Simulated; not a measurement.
Level of theory: DFT PBE, scalar-relativistic, plane waves, PAW. Settings: cutoff 420 eV, Γ-centred meshes spaced at most about 0.3 Å⁻¹, and about 0.25 Å⁻¹ or finer for metals (2π included), Gaussian smearing. No spin polarisation.

All energies are static (0 K, no zero-point motion).

Two forms of SiF7 were relaxed alike.

1.

```
Si F
1.0
     1.81197   -4.98846    0.00000
     1.81197    4.98846    0.00000
     0.00000    0.00000    8.69859
Si F
1 7
Direct
  0.00000 0.00000 0.00000
  0.11720 0.88280 0.86469
  0.88280 0.11720 0.86469
  0.88280 0.11720 0.13531
  0.11720 0.88280 0.13531
  0.50000 0.50000 0.41936
  0.50000 0.50000 0.58064
  0.50000 0.50000 0.00000
```

2.

```
Si F
1.0
     5.36233    0.00000    0.00000
    -2.68117    4.64391    0.00000
     0.00000    0.00000    6.81673
Si F
1 7
Direct
  0.00000 0.00000 0.00000
  0.66667 0.33333 0.60268
  0.66667 0.33333 0.39732
  0.30520 0.00573 0.00000
  0.99427 0.29947 0.00000
  0.70053 0.69480 0.00000
  0.00000 0.00000 0.75225
  0.00000 0.00000 0.24775
```

Problem. Which would you expect to be lower, and how large is the difference?

Solution. Cell 2 is lower, by 11 meV/atom. Cell 1 has space group Cmmm (No. 65), 19.7 Å³/atom and no gap on its mesh; cell 2 has space group P-6 (No. 174), 21.2 Å³/atom and no gap. Counting F atoms around Si (those within 1.25 times the shortest such distance or 1.15 times the sum of covalent radii, 1.27 where that leaves under three; a plus sign parts nearer from farther groups), cell 1 has Si 4+2 and cell 2 has Si 5. Cell 1 and cell 2 both hold F–F pairs. Both come from invented guesses. The lowest form computed isn't among them: it has space group P23 (No. 195), 30.0 Å³/atom and lies 136 meV/atom below the best shown.

The k mesh leaves some 4 meV/atom of noise in the energy of each metallic cell. Weakly bound directions are ill-defined at this level, which has no dispersion term (Cmmm, P-6), and this can change margins and order among such cells. In Cmmm, P-6 an odd number of electrons in the primitive cell allows no gap without spin; a larger cell or a magnetic state could open one. A magnetic state wasn't ruled out in cells without spin, among them Cmmm, P-6. Cells relaxed within their symmetry can be saddle points. Some types were kept out of the candidates beforehand, so the set may lack a known form.
